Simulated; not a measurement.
## Os, omega (AlB2-type): geometry optimisation

Theory: DFT, r2SCAN, plane waves (500 eV) with PAW, scalar-relativistic. The PAW files were generated under PBE, with cores re-solved for the functional.

k-point mesh 9×9×12, Fermi-Dirac smearing 0.1 eV, no spin polarisation. Cell and atoms relax.

Starting structure:

```
CELL_PARAMETERS angstrom
4.29204 0.00000 0.00000
-2.14602 3.71702 0.00000
0.00000 0.00000 2.63102
ATOMIC_POSITIONS crystal
Os 0.00000 0.00000 0.00000
Os 0.33333 0.66667 0.50000
Os 0.66667 0.33333 0.50000
```

What cell does the relaxation end in?

P6/mmm with a = 4.296 Å, c = 2.704 Å (c/a = 0.630); 14.41 Å³ per atom against 13.99 at the start (3.0 %).

How much energy does the relaxation gain?

26.8 meV per atom.

Cost: the r2SCAN relaxation behind this (3 atoms in its input) took 1.7 min of wall time on one thread of Intel Xeon Platinum 8259CL (Skylake/Cascade Lake). The host was shared, so the time is rough. The program was a development build.
